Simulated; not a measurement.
All cells below were computed with r2SCAN (plane-wave PAW, no spin polarisation, atoms fixed as given).

Problem. Rank them by formation energy per atom at these unrelaxed geometries, against the elements' usual phases, most negative first.
A.
CaSi2Ag2 (500 eV, 5×5×4 mesh on the cell that ran, as a rule the primitive one, fermi-dirac 0.1 eV)
```
CELL_PARAMETERS angstrom
0.07876 4.28666 -0.08725
4.28679 0.07876 -0.03999
2.23226 2.29068 -5.32992
ATOMIC_POSITIONS crystal
Si 0.37961 0.39231 0.22737
Si 0.60604 0.62451 0.77382
Ca 0.00390 0.00066 0.99485
Ag 0.75514 0.24526 0.48749
Ag 0.23971 0.75478 0.49737
```
B.
AlTe (500 eV, 9×9×9 mesh on the cell that ran, as a rule the primitive one, fermi-dirac 0.1 eV)
Space group F-43m (No. 216). a = 6.188 Å, b = 6.188 Å, c = 6.188 Å, α = 90.00°, β = 90.00°, γ = 90.00°
| atom | site | symmetry | x | y | z |
| --- | --- | --- | --- | --- | --- |
| Al | 4a | -43m | 0.0000 | 0.0000 | 0.0000 |
| Te | 4d | -43m | 0.2500 | 0.2500 | 0.7500 |
C.
PbSe (500 eV, 7×7×7 mesh on the cell that ran, as a rule the primitive one, fermi-dirac 0.1 eV)
```cif
data_structure
_symmetry_space_group_name_H-M 'Fm-3m'
_symmetry_Int_Tables_number 225
_cell_length_a 6.2749
_cell_length_b 6.2749
_cell_length_c 6.2749
_cell_angle_alpha 90.000
_cell_angle_beta 90.000
_cell_angle_gamma 90.000
_cell_volume 247.06
loop_
_atom_site_label
_atom_site_type_symbol
_atom_site_symmetry_multiplicity
_atom_site_Wyckoff_symbol
_atom_site_fract_x
_atom_site_fract_y
_atom_site_fract_z
_atom_site_occupancy
Pb1 Pb 4 a 0.00000 0.00000 0.00000 1
Se1 Se 4 b 0.50000 0.00000 0.00000 1
```

Solution. C (-0.67 eV), A (-0.27 eV), B (0.16 eV).

Origins: CaSi2Ag2, a cell with some sites substituted; AlTe, a known structure type with other elements, at an estimated volume; PbSe, a known structure type with other elements, at an estimated volume. Caveats for one or more cells: the k mesh is coarse if the cell is a metal; many states at the Fermi level without spin polarisation, so a magnetic state may lie lower; no spin-orbit coupling, which can shift this gap by tenths of an eV; the mesh misses a band edge that the path finds.

Run times: 3 timed runs behind this (inputs of 2 to 5 atoms) took 14 to 58 s of wall time each, on 1 to 2 threads (processor not recorded). The program was a development build.
